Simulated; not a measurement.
# ScTa2: from a trial structure to a relaxed crystal

Theory: DFT PBE, scalar-relativistic, plane waves, PAW.

The start puts ScTa2 on the sites of a reported MgGa2 cell (P6_3/mmc, No. 194), with Sc in place of Mg, Ta in place of Ga, at a guessed volume.

Input of the last, converged step (default PAW datasets):

```yaml
crystal:
  lattice:
    - [4.8650685309, 0.0, 0.0]
    - [-2.4325342654, 4.2132729389, 0.0]
    - [0.0, 0.0, 2.9113634519]
  atoms:
    - { symbol: Sc, position: [0.0, 0.0, 0.5] }
    - { symbol: Ta, position: [0.3333333333, 0.6666666667, 0.0] }
    - { symbol: Ta, position: [0.6666666667, 0.3333333333, 0.0] }
basis:
  ecutwfc: 420
kpoints:
  mp_grid: { grid: [12, 12, 16] }
hamiltonian:
  xc: pbe
scf:
  occupations: { method: gaussian, width: 0.1 }
output:
  forces: true
  stress: true
  eigenvalues: true
relax:
  adjacent_minimum: "off"
  f_tol: 0.01
  max_steps: 80
  cell: { stress_tol: 0.05 }
```

Launched as:

```bash
dft run input.yaml --threads 1 --pin off --max-ram 2560MiB --backend cpu --events-out ev --progress --plain --runs-dir out
```

It took 72 s on 1 thread of Arm Neoverse V2, on a shared host, peak memory 0.49 GiB.

End of the output:

```
SCF converged after 8 iterations
Free energy (F): -21999.807456 eV
Harris-Foulkes:  -21999.807456 eV  (|F-HF|=1.46e-11)
Internal energy: -21999.794638 eV  (E = F + TS)
E sigma→0 (E₀):  -21999.801047 eV
Entropy (-TS):   -0.012818 eV (-4.273 meV/atom)
Fermi energy:    15.399210 eV
--- Per-component energies (eV) ---
  E_band       = -405.017361
  E_kinetic    = 990.685108
  E_local      = -1991.667124  (includes V_loc(G=0)·N_el)
  E_nonlocal   = 111.693830
  E_hartree    = 680.431892
  E_xc         = -540.371632
  E_vxc        = -536.115314  (∫ρ·V_xc dr)
  E_paw        = -17747.861548  (= ΣΔE_a)
  E_vpaw       = -340.477936  (= ΣTr[D̂ρ^β])
  E_aug_tail   = 0.000292  (compensation charges beyond the density's cutoff)
  E_ewald      = -3502.705455
  E_smearing   = -0.012818  (= −TS)
  E_closure    = 0.000000  (closes the sum)
  Σ components = -21999.807456   (vs F -21999.807456, Δ=0.00e0)
--- Forces (eV/Å), atoms counted from 1 ---
  atom   1  Sc     0.00000000     0.00000000     0.00000000
  atom   2  Ta     0.00000000     0.00000000     0.00000000
  atom   3  Ta     0.00000000     0.00000000     0.00000000
  max |Σ_I F_I| component: 2.78e-17 eV/Å
--- Stress (GPa, compression-positive) ---
       -0.000826       0.000000       0.000000
        0.000000      -0.000826       0.000000
        0.000000       0.000000       0.002401
  P = ⅓ Tr σ = 0.0002 GPa (0.002 kbar)
--- Relaxed structure (5 steps of the walk, 5 accepted, 1 SCFs on fresh bases) ---
  F+E_penalty+E_count = -21999.80745589 eV   max|allowed force component| = 5.551e-17 eV/Å   (the final SCF, on the basis selected at the relaxed cell)
  cell:  # Å, volume = 59.7334 Å³
    - [4.855255, 0.000000, 0.000000]
    - [-2.427628, 4.204774, 0.000000]
    - [0.000000, 0.000000, 2.925919]
  atoms:
    - { symbol: Sc, position: [0.000000, 0.000000, 0.500000] }
    - { symbol: Ta, position: [0.333333, 0.666667, 0.000000] }
    - { symbol: Ta, position: [0.666667, 0.333333, 0.000000] }
```

Total energies depend on the potentials used, so only differences within one code and one set of settings carry meaning.

The result has space group P6/mmm (No. 191). Sc is coordinated by 2 Sc at 2.93 Å and 12 Ta at 3.16 Å; around Ta lie 5 Ta at 2.80–2.93 Å and 6 Sc at 3.16 Å.

Against the elements it lies at 0.17 eV/atom. Formation energies are uncorrected and refer to the elements' standard structures at the same level.

The k mesh leaves about 4 meV/atom of noise in metals. Spin–orbit coupling is left out.

A structure relaxed within its symmetry needn't be a true minimum.